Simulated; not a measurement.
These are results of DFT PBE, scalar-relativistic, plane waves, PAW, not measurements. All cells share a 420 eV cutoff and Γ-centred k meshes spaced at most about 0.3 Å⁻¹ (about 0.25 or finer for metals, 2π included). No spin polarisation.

All energies are static (0 K, no zero-point motion).

Two relaxed structures of TiSi4Ni3:

A.

```cif
data_structure
_symmetry_space_group_name_H-M 'Pmm2'
_symmetry_Int_Tables_number 25
_cell_length_a 3.7271
_cell_length_b 5.8087
_cell_length_c 4.7544
_cell_angle_alpha 90.000
_cell_angle_beta 90.000
_cell_angle_gamma 90.000
_cell_volume 102.93
loop_
_atom_site_label
_atom_site_type_symbol
_atom_site_symmetry_multiplicity
_atom_site_Wyckoff_symbol
_atom_site_fract_x
_atom_site_fract_y
_atom_site_fract_z
_atom_site_occupancy
Ti1 Ti 1 d 0.50000 0.50000 0.52777 1
Si1 Si 2 g 0.00000 0.79347 0.63916 1
Si2 Si 2 h 0.50000 0.26139 0.04839 1
Ni1 Ni 1 b 0.00000 0.50000 0.00131 1
Ni2 Ni 1 c 0.50000 0.00000 0.43015 1
Ni3 Ni 1 a 0.00000 0.00000 0.07168 1
```

B.

```cif
data_structure
_symmetry_space_group_name_H-M 'R3:H'
_symmetry_Int_Tables_number 146
_cell_length_a 6.4115
_cell_length_b 6.4115
_cell_length_c 8.4773
_cell_angle_alpha 90.000
_cell_angle_beta 90.000
_cell_angle_gamma 120.000
_cell_volume 301.80
loop_
_atom_site_label
_atom_site_type_symbol
_atom_site_symmetry_multiplicity
_atom_site_Wyckoff_symbol
_atom_site_fract_x
_atom_site_fract_y
_atom_site_fract_z
_atom_site_occupancy
Ti1 Ti 3 a 0.33333 0.66667 0.02817 1
Si1 Si 9 b 0.21789 0.96166 0.11420 1
Si2 Si 3 a 0.33333 0.66667 0.32541 1
Ni1 Ni 9 b 0.43740 0.35405 0.21238 1
```

Question: Which is lower in energy, and by how much?

Answer: They are level within the accuracy (3 meV/atom apart, with B the lower in these runs). A has space group Pmm2 (No. 25), 12.9 Å³/atom and no gap on its mesh; B has space group R3 (No. 146), 12.6 Å³/atom and no gap. Counting Si atoms around Ni and Ti (those within 1.25 times the shortest such distance or 1.15 times the sum of covalent radii; a plus sign parts nearer from farther groups; a slash parts the counts of unlike sites), A has Ti 8, Ni 6/6+2 and B has Ti 7, Ni 7. A holds Si–Si pairs (shortest 2.40 Å); in B the shortest Si–Si distance is 2.66 Å, near bonding range too. Both come from invented guesses. Shaken at random and relaxed again, A came back.

The k mesh leaves some 4 meV/atom of noise in the energy of each metallic cell. Cells without such a test can be saddle points.

The two structures are best read as competing ways of packing the same metallic silicide, with no preference established between them. In A, the shortest Si–Si contact is close to an ordinary single bond, whereas the 2.66 Å contact in B is stretched, though still near bonding range. B instead gives each Ni more near Si neighbours, at the cost of one around Ti, and packs slightly more densely. The near-degeneracy therefore probably reflects a trade of localised Si–Si bonding for additional Ni–Si bonding, in which Ni 3d states mix with Si 3p. Ti, the most electropositive component, should give up some charge to this Ni–Si framework, but the absence of a gap in either cell argues against a simple electron-precise description. Because B has the smaller volume per atom, compression should tend to favour it. Neither structure is shown to be stable against separation into other Ti–Ni–Si phases, including binary silicides, so the comparison doesn't establish that a compound of this composition would form.
